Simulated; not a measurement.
Level of theory: DFT PBE, scalar-relativistic, plane waves, PAW. Cutoff 420 eV, Γ-centred meshes of about 0.25 Å⁻¹ or finer for metals and 0.3 Å⁻¹ for insulators (2π included), Gaussian smearing. No spin polarisation.

These are static total energies at zero pressure.

Two forms of TaTl3Ag3 were relaxed alike.

A.

```
CELL_PARAMETERS angstrom
3.07441 0.00000 0.00000
0.00000 4.68589 0.00000
0.00000 0.00000 11.46022
ATOMIC_POSITIONS crystal
Ta 0.00000 0.00000 0.50000
Tl 0.00000 0.00000 0.00000
Tl 0.50000 0.50000 0.36524
Tl 0.50000 0.50000 0.63476
Ag 0.50000 0.50000 0.00000
Ag 0.00000 0.00000 0.24944
Ag 0.00000 0.00000 0.75056
```

B.

```
CELL_PARAMETERS angstrom
4.74894 2.74180 2.07777
-4.74894 2.74180 2.07777
0.00000 -5.48361 2.07777
ATOMIC_POSITIONS crystal
Ta 0.63070 0.63070 0.63070
Tl 0.17335 0.17335 0.57535
Tl 0.57535 0.17335 0.17335
Tl 0.17335 0.57535 0.17335
Ag 0.69690 0.69690 0.14246
Ag 0.14246 0.69690 0.69690
Ag 0.69690 0.14246 0.69690
```

Task: Which is lower in energy, and by how much?

Result: B is lower, by 24 meV/atom. A has space group Pmmm (No. 47), 23.6 Å³/atom and no gap on its mesh; B has space group R3m (No. 160), 23.2 Å³/atom and no gap. Counting all near atoms (those within 1.25 times the shortest distance at each site; a slash parts the counts of unlike sites), A has Ta 12, Tl 8/11, Ag 6/8 and B has Ta 9, Tl 11, Ag 12. Even the lower one lies +0.50 eV/atom against the reference forms of the elements (uncorrected), so neither is stable at this level. In A, Ta has 2 Ag at 2.87 Å, 2 Ta at 3.07 Å and 8 Tl at 3.20 Å; Tl on a site of symmetry mmm has 6 Ag at 2.80–2.86 Å and 2 Tl at 3.07 Å; around Ag on a site of symmetry mmm lie 4 Tl at 2.80 Å and 2 Ag at 3.07 Å; 2 more sites not described. In B, Ta is surrounded by 3 Ag at 2.79 Å, 3 Tl at 2.99 Å and 3 Ag at 3.13 Å; Tl is surrounded by 5 Ag at 2.89–3.06 Å, 1 Ta at 2.99 Å and 1 Ag at 3.36 Å; Ag has 1 Ta at 2.79 Å, 5 Tl at 2.89–3.06 Å, 1 Ta at 3.13 Å, 1 Tl at 3.36 Å and 4 Ag at 3.48 Å. Both come from trial cells of a structure search, whose lowest cell (P-6m2, 23.1 Å³/atom) lies 144 meV/atom below the lower of the two.

The k mesh leaves some 4 meV/atom of noise in the energy of each metallic cell. These runs have no spin–orbit coupling, which can matter for Ta and Tl. Cells relaxed within their symmetry can be saddle points. Some structure types and database cells were kept out of the candidates from the start, so a known form may be missing.

Time and hardware: 3 of the runs behind this (PBE cell relaxation; inputs of 7 atoms) took 4.7 to 9 min of wall time each, on one thread of Intel Xeon at 2.5 GHz (Skylake/Cascade Lake). Launch command: `dft run input.yaml --threads 1 --pin off --max-ram 2560MiB --backend cpu --events-out ev --progress --plain --runs-dir out`. The hosts were shared, and the program was a development build.
